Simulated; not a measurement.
Structures of Sr₃Os: which is lowest?

Plane-wave DFT with scalar-relativistic PAW potentials, cutoff 420 eV, Γ-centred meshes chosen by cell and gap, Gaussian smearing with energies taken to zero width. Every cell was relaxed (cell and atoms) in a run of its own, within the symmetry of its start. Functional: PBE.

Relaxed structures (starts from databases or built by putting these elements on another compound's sites):
A. Pm-3m, 4 atoms in the computed cell, a = 5.892 Å; sites (symmetry × multiplicity) Sr 4/mm.m × 3, Os m-3m × 1; start: built
B. I4/mmm, 4 atoms in the computed cell, a = 5.329 Å, c = 8.656 Å; sites (symmetry × multiplicity) Sr -4m2 × 4 + 4/mmm × 2, Os 4/mmm × 2; start: built

Question: Rank them by energy. Could pressure change the order?

Answer:
| structure | group | E − E(lowest) (meV/atom) | V (Å³/atom) | gap on mesh (eV) |
| --- | --- | --- | --- | --- |
| A | Pm-3m | 0.0 | 51.15 | 0.12 |
| B | I4/mmm | 91 | 30.72 | 0.00 |

A is lowest, 91 meV/atom under B. B is denser by 20.43 Å³/atom, so pressure favours it: ΔE/ΔV, with ΔE in eV and 1 eV/Å³ = 160.2 GPa, gives about 0.7 GPa for equal enthalpy if both cells were rigid, a rough figure since the two compress differently. Other structures may lie lower than all of these, and vibrations aren't counted.

Spin-orbit coupling is left out, which matters for the bands of heavy elements.

Of two timed runs behind this (PBE cell relaxation; inputs of 4 atoms), the shorter took 22 s of wall time and the longer 3.4 min, on one thread of Arm Neoverse V1. Launch command: `dft run input.yaml --threads 1 --pin off --max-ram 2560MiB --backend cpu --events-out ev --progress --plain --runs-dir out`. The hosts were shared, and the program was a development build.
